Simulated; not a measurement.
# BaS (rocksalt): other levels of theory at one geometry, part 2 of 2

Aim: keep the cell of BaS (rocksalt) fixed and change the level of theory, to see how the gap and the pressure move.

unnamed code; DFT at several levels, plane waves, PAW.

## (6) HSE06

File input.yaml:

```yaml
crystal:
  lattice:
    - [0.0, 3.2142043034, 3.2142043034]
    - [3.2142043034, 0.0, 3.2142043034]
    - [3.2142043034, 3.2142043034, 0.0]
  atoms:
    - { symbol: Ba, position: [0.5, 0.5, 0.5] }
    - { symbol: S, position: [0.0, 0.0, 0.0] }
basis:
  ecutwfc: 420
  ecutrho_ratio: 4
kpoints:
  mp_grid: { grid: [6, 6, 6] }
hamiltonian:
  xc: hse06
scf:
  occupations: { method: gaussian, width: 0.05 }
output:
  forces: true
  stress: true
  eigenvalues: true
  populations: true
  write_density: true
  write_potential: true
  elf: true
  volumetric_format: npy
```

Run with:

```bash
> dft run input.yaml --threads 4 --pin off --max-ram 7168MiB --backend cpu --events-out ev --progress --plain --runs-dir out
```

What it wrote:

```text
Warning: output.stress: scf.convergence.dr2_threshold = 1e-7 eV (the SCF's general default) is looser than the 2e-10 eV advised for a printed stress (1e-10 eV for each atom of the cell: 2). What an SCF threshold leaves in a stress goes as its square root, and in the free energy as the threshold itself, and one threshold admits the most on a small cell: of the crystals measured, under no hybrid functional and no lock of the moments, on runs that ended without the residual-converged pass, on stresses that held no estimate of that error, the worst erred by over 100 MPa in a component at 1e-7 eV an atom and by under 5 at 1e-10. Set scf.convergence.dr2_threshold to 2e-10 eV or tighter. The threshold is an SCF's pass mark: one that does not reach it within its budget of iterations ends unconverged, or closes short of it on a stop that the run arms, and scf.convergence.dr2_threshold's page says what that costs each kind of run
Warning: output.stress: scf.exx.energy_threshold = 1e-6 eV is looser than the 2e-8 eV advised for a stress under a hybrid functional (1e-8 eV for each atom of the cell: 2). Every SCF of the exchange loop can meet its threshold on dr2 while the loop round them stops early: no threshold on dr2 bounds what that leaves in the stress. Set scf.exx.energy_threshold to 2e-8 eV or tighter. The threshold is the loop's pass mark: a loop that does not reach it within its budget of cycles ends unconverged, and scf.exx.energy_threshold's page has the law
Warning: RAYON_NUM_THREADS=4 ignored (pool sized by the plan → 4); use --threads N
Engine: dft, aarch64-unknown-linux-gnu
Pseudopotentials: kind: paw
Pseudopotential: Ba, paw, valence charge 10, recommended cutoff 420 eV (normal), Ba.paw
Pseudopotential: S, paw, valence charge 6, recommended cutoff 420 eV (normal), S.paw
Functional definition: HSE06
  parameter a = 0.25
  parameter omega = 0.11/bohr
  exchange = pbe_x - a*pbe_x_sr(omega) + a*exact_x_sr(omega)
  correlation = pbe_c
Crystal: 2 atoms, lattice volume = 66.413 Å³
Basis set: ecut = 420 eV, 1291 PW (Γ), exchange–correlation on 64×64×64 points (8 copies of the dense FFT grid, shifted against one another)
Bands: 12, of which v1, the nominal top of the filled ones, is band 8 counted from 1 (7 counted from 0)
Symmetry: 48 space group operations
Space group: Fm-3m (ITA 225), of the structure as read, at distance tolerance 4.0e-5 Å
k-points: 16 of 216
Non-local potential: Ba, projectors of the file, l = 0: 3, l = 1: 2, l = 2: 2, l = 3: 2
Non-local potential: S, projectors of the file, l = 0: 2, l = 1: 2, l = 2: 2
PAW form: soft (Blöchl's): semilocal exchange-correlation on the pseudo side does not see the compensation charge
PAW frozen core: Ba, regenerated for the run's functional, and the local potential with it (the file was generated under x = pbe(κ = 0.804, μ = 0.2195149727645171), c = pbe(β = 0.06672455060314922))
PAW frozen core: S, regenerated for the run's functional, and the local potential with it (the file was generated under x = pbe(κ = 0.804, μ = 0.2195149727645171), c = pbe(β = 0.06672455060314922))
PAW one-centre angular grid: Ba, 194 points (default); XC on 64 Gauss nodes
PAW one-centre angular grid: S, 110 points (default); XC on 64 Gauss nodes
Initial density: superposition of atomic densities (neutral atoms: chi_scale 0, normalization atom), corrected by the library's trained network
Initial wavefunctions: pseudopotential atomic-orbital guess
Functional: x = pbe(κ = 0.804, μ = 0.2195149727645171), c = pbe(β = 0.06672455060314922), warm-up for x = pbe(κ = 0.804, μ = 0.2195149727645171) + 0.25 (exact − pbe) at short range (hse, ω = 0.20786987370883472 Å⁻¹), c = pbe(β = 0.06672455060314922); HSE06 as pw.x's `hse` composes it (authors' and Libxc's form: `xc: wpbeh`)
SCF iter   1: F=—  HF=-6855.862120 eV  |F-HF|=—  |Δ(HF+E_count)|=         —  Δρ=1.25e-3  dr2=2.15e-3  ethr=1.77e-3  ⟨swp⟩=13.5  Hψ=1202  notcnv=0
preconditioner: auto → none  [insulator: Δε(μ)=2.195 eV  Ē_g=11.939 eV  σ=0.050 eV  W_gap=1.00  n_scr=14 (ndim 8)  ℏωp=17.0 eV  f_vac=0.000  D(μ)=0.00/eV (n_scr^D=0)]
SCF iter   2: F=-6855.862475 eV  HF=-6855.862640 eV  |F-HF|=1.64e-4  |Δ(HF+E_count)|=   5.20e-4  Δρ=4.99e-4  dr2=2.33e-4  ethr=1.34e-5  ⟨swp⟩=7.2  Hψ=728  notcnv=0  defer=6
SCF 1 stopped early in 2 iterations: F = -6855.862475 eV  dr2 = 2.33e-4
Initial density: handed on by an earlier stage of this run
Initial wavefunctions: those handed on with the density
Functional: x = pbe(κ = 0.804, μ = 0.2195149727645171) + 0.25 (exact − pbe) at short range (hse, ω = 0.20786987370883472 Å⁻¹), c = pbe(β = 0.06672455060314922); HSE06 as pw.x's `hse` composes it (authors' and Libxc's form: `xc: wpbeh`)
Exchange kernel: α = 0.2500, screened, ω = 0.2079 Å⁻¹, Wigner–Seitz truncation, v(0) = 1046.8958 eV·Å³, q-mesh 6×6×6, nearest image of the exchange supercell L = 27.27 Å, pair-density grid 18×18×18, without the augmentation charges, whose exchange is taken in its separable form by FFT convolution over the k-point mesh (sized by the pseudopotential files, 25×25×25 at the most), smooth part of the exact exchange by density-matrix convolution
Frozen-core exchange: fock
SCF iter   1: F=—  HF=-6861.470262 eV  |F-HF|=—  |Δ(HF+E_count)|=         —  Δρ=2.87e-3  dr2=1.12e-2  ethr=1.46e-5  ⟨swp⟩=9.1  Hψ=1008  notcnv=0
preconditioner: auto → none  [insulator: Δε(μ)=3.193 eV  Ē_g=13.512 eV  σ=0.050 eV  W_gap=1.00  n_scr=14 (ndim 8)  ℏωp=17.0 eV  f_vac=0.000  D(μ)=0.00/eV (n_scr^D=0)]
SCF iter   2: F=—  HF=-6861.466527 eV  |F-HF|=—  |Δ(HF+E_count)|=   3.74e-3  Δρ=1.29e-3  dr2=1.17e-3  ethr=1.46e-5  ⟨swp⟩=4.3  Hψ=623  notcnv=0
SCF iter   3: F=—  HF=-6861.469443 eV  |F-HF|=—  |Δ(HF+E_count)|=   2.92e-3  Δρ=7.24e-4  dr2=3.71e-4  ethr=5.59e-6  ⟨swp⟩=4.4  Hψ=482  notcnv=0  defer=2
SCF iter   4: F=—  HF=-6861.469360 eV  |F-HF|=—  |Δ(HF+E_count)|=   8.28e-5  Δρ=2.72e-4  dr2=5.88e-5  ethr=2.25e-6  ⟨swp⟩=2.8  Hψ=346  notcnv=0  defer=1
iter 5 solved again at ethr=1.09e-8 eV; its pass at ethr=2.96e-7 eV (dr2=1.75e-6 eV) is discarded
SCF iter   5: F=—  HF=-6861.469361 eV  |F-HF|=—  |Δ(HF+E_count)|=   1.16e-6  Δρ=4.45e-5  dr2=1.14e-5  ethr=1.09e-8  ⟨swp⟩=4.5  Hψ=1025  notcnv=0  defer=1
eigensolver tolerance schedule calibrated: the retry pair's looser diagonalisation under-reported the residual by θ = 0.23 (0.16/decade); ethr = c·dr2/N_el runs at the constant in force after the calibration composes with the one it found (an armed cap, an earlier calibration), c = 4.0e-2
SCF iter   6: F=—  HF=-6861.469439 eV  |F-HF|=—  |Δ(HF+E_count)|=   7.84e-5  Δρ=9.20e-5  dr2=1.24e-5  ethr=5.66e-9  ⟨swp⟩=5.8  Hψ=686  notcnv=0  defer=1
SCF iter   7: F=-6861.469435 eV  HF=-6861.469436 eV  |F-HF|=3.74e-7  |Δ(HF+E_count)|=   3.84e-6  Δρ=1.86e-5  dr2=7.66e-7  ethr=5.66e-9  ⟨swp⟩=4.9  Hψ=488  notcnv=0
SCF 2 stopped early in 7 iterations: F = -6861.469435 eV  dr2 = 7.66e-7
hybrid outer 1: dexx = +3.592e-3 eV, tail = 5.18e-6 eV
Exchange kernel: α = 0.2500, screened, ω = 0.2079 Å⁻¹, Wigner–Seitz truncation, v(0) = 1046.8958 eV·Å³, q-mesh 6×6×6, nearest image of the exchange supercell L = 27.27 Å, pair-density grid 18×18×18, without the augmentation charges, whose exchange is taken in its separable form by FFT convolution over the k-point mesh (sized by the pseudopotential files, 25×25×25 at the most), smooth part of the exact exchange by density-matrix convolution
Frozen-core exchange: fock
SCF iter   1: F=—  HF=-6861.469417 eV  |F-HF|=—  |Δ(HF+E_count)|=         —  Δρ=2.25e-5  dr2=4.39e-7  ethr=1.62e-7  ⟨swp⟩=6.8  Hψ=581  notcnv=0
preconditioner: auto → none  [insulator: Δε(μ)=3.141 eV  Ē_g=13.511 eV  σ=0.050 eV  W_gap=1.00  n_scr=14 (ndim 8)  ℏωp=17.0 eV  f_vac=0.000  D(μ)=0.00/eV (n_scr^D=0)]
SCF iter   2: F=—  HF=-6861.469417 eV  |F-HF|=—  |Δ(HF+E_count)|=   6.21e-8  Δρ=8.07e-6  dr2=2.53e-8  ethr=9.19e-10  ⟨swp⟩=4.8  Hψ=491  notcnv=0
SCF iter   3: F=—  HF=-6861.469417 eV  |F-HF|=—  |Δ(HF+E_count)|=   4.70e-9  Δρ=4.12e-6  dr2=2.03e-8  ethr=4.71e-11  ⟨swp⟩=4.9  Hψ=657  notcnv=0
SCF iter   4: F=-6861.469417 eV  HF=-6861.469417 eV  |F-HF|=1.93e-9  |Δ(HF+E_count)|=   4.43e-9  Δρ=1.73e-6  dr2=9.25e-9  ethr=3.47e-11  ⟨swp⟩=3.0  Hψ=368  notcnv=0
SCF 3 converged in 4 iterations: F = -6861.469417 eV  dr2 = 9.25e-9
  Residual-converged pass: ⟨swp⟩=3.3  Hψ=444  notcnv=0  max |occ|·‖R‖ = 2.4e-6 eV (tolerance 2.4e-6 eV)  dr2=9.03e-9  dr2_onsite=1.70e-10  max |Δocc| = 0.0e0
hybrid outer 2: dexx = +5.972e-8 eV, tail = 2.01e-8 eV, Δε = 8.91e-4 eV (about 6.84e-5 eV left of the loop's levels)
hybrid SCF converged: 2 outer / 11 inner (+2 warm-up), last move |dexx| = 5.97e-8 eV, tail = 2.01e-8 eV
Stability not checked: this state was not tested for a lower state beside it, because the functional holds exact exchange (a hybrid, or Hartree-Fock), whose exchange loop this test does not read (fock_operator; see scf.lower_state_search)
Free energy (F): -6861.469417 eV
Frozen-core exchange: fock
Harris-Foulkes:  -6861.469417 eV  (|F-HF|=1.93e-9)
Internal energy: -6861.469417 eV  (E = F + TS)
E sigma→0 (E₀):  -6861.469417 eV
Fermi energy:    6.536182 eV
--- Per-component energies (eV) ---
  E_band       = -74.631973
  E_kinetic    = 275.741655
  E_local      = -408.320647  (includes V_loc(G=0)·N_el)
  E_nonlocal   = 84.660404
  E_hartree    = 129.511465
  E_xc         = -214.236010
  E_vxc        = -180.649257  (∫ρ·V_xc dr)
  E_exx        = -30.320679  (= α·E_x^exact, valence–valence)
  E_paw        = -5853.437140  (= ΣΔE_a)
  E_vpaw       = -44.445466  (= ΣTr[D̂ρ^β])
  E_aug_tail   = -0.000000  (compensation charges beyond the density's cutoff)
  E_ewald      = -844.826889
  E_core_change = -0.241576  (= ΣΔE_core)
  E_smearing   = -0.000000  (= −TS)
  E_closure    = 0.000000  (closes the sum)
  Σ components = -6861.469417   (vs F -6861.469417, Δ=0.00e0)
--- Forces (eV/Å), atoms counted from 1 ---
  atom   1  Ba     0.00000000     0.00000000    -0.00000000
  atom   2  S     -0.00000000     0.00000000    -0.00000000
  max |Σ_I F_I| component: 1.13e-29 eV/Å
--- Stress (GPa, compression-positive) ---
       -0.405115       0.000000       0.000000
        0.000000      -0.405115      -0.000000
       -0.000000       0.000000      -0.405115
  P = ⅓ Tr σ = -0.4051 GPa (-4.051 kbar)
--- Band table (eV; the first three rows and the last of 16) ---
  k-point 0: bands = ["-22.7858", "-6.7928", "-6.7928", "-6.7928", "-6.3756", "4.9659", "4.9659", "4.9659", "9.5303", "9.9671", "9.9671", "9.9671"]
  k-point 1: bands = ["-22.7743", "-7.3837", "-6.8005", "-6.8005", "-5.7552", "4.3361", "4.6477", "4.6477", "9.9384", "10.3736", "10.3736", "10.5182"]
  k-point 2: bands = ["-22.7512", "-7.9255", "-6.8155", "-6.8155", "-5.1493", "3.3999", "4.1319", "4.1319", "10.4349", "11.4758", "11.4758", "12.0357"]
  k-point 15: bands = ["-22.7258", "-7.3823", "-7.2170", "-7.0662", "-5.7198", "4.0726", "4.4269", "4.5983", "9.1863", "11.5692", "12.3232", "13.1120"]
--- Löwdin populations: 2 sites ---
  site symbol       q [e]
     0     Ba      8.3907
     1      S      7.3544
  spilling = 0.015937 (of n_electrons = 16.000000)
```

Run time: 29 s. Hardware: 4 threads of Arm Neoverse N1, shared host; peak memory 1.8 GiB.

Result: volume 33.206 Å³/atom, pressure -0.41 GPa, mesh gap 3.14 eV.

Axes a, b and c in the maps are those of this run's conventional cell (a, b, c = 6.428, 6.428, 6.428 Å).

Density in a lattice plane of the grid's cell (edges 6.43 and 6.43 Å, at 0.000 of the third edge), which holds Ba and S.

Ten even steps from '0' (-0.05 e/Å³) to '9' (1.34 e/Å³):
```
567531114897579841113576
876321112589998521112367
443210001245654210001234
221100000112221100000112
111000000011111000000011
221100000112221100000112
654210001234443210001245
998521112367876321112589
579841113576567531114897
149942113674047631124994
579841113576567531114897
998521112367876321112589
654210001234443210001245
221100000112221100000112
111000000011111000000011
221100000112221100000112
443210001245654210001234
876321112589998521112367
567531114897579841113576
047631124994149942113674
```
Columns run along the first of these edges and rows up along the second, over one cell in 24 and 20 even steps from the bottom left corner. Atoms in the plane (fractional): Ba at (0.00, 0.50), Ba at (0.50, 0.00), S at (0.00, 0.00), S at (0.50, 0.50).

ELF in the same plane.

Values, 12 rows by 12 columns:
```
0.65 0.84 0.78 0.11 0.63 0.84 0.54 0.84 0.63 0.11 0.78 0.84
0.81 0.78 0.58 0.06 0.17 0.63 0.75 0.63 0.17 0.06 0.58 0.78
0.13 0.11 0.06 0.03 0.06 0.11 0.13 0.11 0.06 0.03 0.06 0.11
0.75 0.63 0.17 0.06 0.58 0.78 0.81 0.78 0.58 0.06 0.17 0.63
0.54 0.84 0.63 0.11 0.78 0.84 0.65 0.84 0.78 0.11 0.63 0.84
0.04 0.54 0.75 0.13 0.81 0.65 0.02 0.65 0.81 0.13 0.75 0.54
0.54 0.84 0.63 0.11 0.78 0.84 0.65 0.84 0.78 0.11 0.63 0.84
0.75 0.63 0.17 0.06 0.58 0.78 0.81 0.78 0.58 0.06 0.17 0.63
0.13 0.11 0.06 0.03 0.06 0.11 0.13 0.11 0.06 0.03 0.06 0.11
0.81 0.78 0.58 0.06 0.17 0.63 0.75 0.63 0.17 0.06 0.58 0.78
0.65 0.84 0.78 0.11 0.63 0.84 0.54 0.84 0.63 0.11 0.78 0.84
0.02 0.65 0.81 0.13 0.75 0.54 0.04 0.54 0.75 0.13 0.81 0.65
```
Columns run along the first of these edges and rows up along the second, over one cell in 12 and 12 even steps from the bottom left corner. Atoms in the plane (fractional): Ba at (0.00, 0.50), Ba at (0.50, 0.00), S at (0.00, 0.00), S at (0.50, 0.50).

Both are smooth fields of the valence electrons: close to the nuclei they are not physical.

The highest ELF values outside the cores: 0.87 in the shell around S, 0.9 Å from S.

## (7) All levels side by side

This closing draws on all 2 parts.

| level | mesh | gap on the mesh (eV) | gap less HSE06's (eV) | pressure (GPa) | time |
| --- | --- | --- | --- | --- | --- |
| PBE | 10×10×10 | 2.23 | -0.91 | 0.0 | 8.8 s* |
| LDA | 10×10×10 | 2.04 | -1.11 | -3.2 | 1.8 s |
| PBEsol | 10×10×10 | 2.11 | -1.03 | -1.9 | 2 s |
| PBE+SOC | 10×10×10 | 2.19 | -0.95 | 0.0 | 10 s* |
| r²SCAN | 10×10×10 | 2.58 | -0.56 | -0.1 | 4.7 s |
| HSE06 | 6×6×6 | 3.14 | 0 | -0.4 | 29 s |

Times are on 4 threads of Arm Neoverse N1, shared host. * Includes bands or densities of states.

The pressure runs from -3.2 GPa (LDA) to 0.0 GPa (PBE); a negative pressure means that level wants a smaller cell, a positive one a larger cell. The gap is widest with HSE06 (3.14 eV) and narrowest with LDA (2.04 eV). Spin–orbit coupling alone moves the gap by -0.04 eV. Taking HSE06 as the top rung, r²SCAN comes nearest in gap (-0.56 eV) at 16 s of CPU time against 100 s; the meshes differ, and the hybrid has no spin–orbit coupling. Total energies of different levels have different zeros and can't be compared.
